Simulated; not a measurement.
# ZrO2: the cost of one run

Computed with an electronic-structure code (DFT PBEsol, scalar-relativistic, plane waves, PAW, unless a step's input says otherwise).

7 further runs of the same task are left out: 7 set aside as unsound or not needed. Runs told in other sessions of the task aren't counted.

## 1. The structure to begin with

It takes space group P4_2/nmc (No. 137, tetragonal). The conventional cell has a = 3.585 Å, b = 3.585 Å, c = 5.179 Å, α = 90.00°, β = 90.00°, γ = 90.00°. Zr (site symmetry -4m2) has 8 O at 2.07 to 2.37 Å in its first shell of neighbours. O (site symmetry 2mm) is surrounded by 4 Zr at 2.07 to 2.37 Å.

Coordinates:

```
Zr O
1.0
     3.58466    0.00000    0.00000
     0.00000    3.58466    0.00000
     0.00000    0.00000    5.17904
Zr O
2 4
Direct
  0.00000 0.00000 0.00000
  0.50000 0.50000 0.50000
  0.00000 0.50000 0.20117
  0.00000 0.50000 0.70117
  0.50000 0.00000 0.29883
  0.50000 0.00000 0.79883
```

This cell was relaxed beforehand with the same method: volume 11.09 Å³/atom, gap on the mesh 4.02 eV.

## 2. What is varied

Atoms count from 1 in the order of the input.

One atom moved over a plane, all else fixed.

The axes are (1) shift of Zr1 along [1 1 0]: 11 values from −0.680 Å; (2) shift of Zr1 along [0 0 1]: 11 values from −0.680 Å.

Nothing else is relaxed (all other atoms fixed). Energies count from the relaxed crystal. Points are written as (first, second).

## 3. The run at (−0.680 Å, −0.680 Å)

File input.yaml:

```yaml
crystal:
  lattice:
    - [3.584658435, 0.0, 0.0]
    - [0.0, 3.584658435, 0.0]
    - [0.0, 0.0, 5.1790366077]
  atoms:
    - { symbol: Zr, position: [-0.134136242, -0.134136242, -0.1312985506] }
    - { symbol: Zr, position: [0.5, 0.5, 0.5] }
    - { symbol: O, position: [0.0, 0.5, 0.2011708807] }
    - { symbol: O, position: [0.0, 0.5, 0.7011708807] }
    - { symbol: O, position: [0.5, 0.0, 0.2988291193] }
    - { symbol: O, position: [0.5, 0.0, 0.7988291193] }
basis:
  ecutwfc: 420
kpoints:
  mp_grid: { grid: [6, 6, 6] }
hamiltonian:
  xc: pbesol
  pseudopotentials: { kind: paw, paw: { folder: soft_1 } }
scf:
  occupations: { method: gaussian, width: 0.05 }
output:
  forces: true
  stress: true
  eigenvalues: true
```

Launch:

```console
$ dft run input.yaml --threads 2 --pin off --max-ram 4096MiB --backend cpu --events-out ev --progress --plain --runs-dir out
```

Q: Estimate wall time and peak memory on 2 threads of Arm Neoverse N1, shared host.

About 19 s, with a peak of 0.41 GiB.
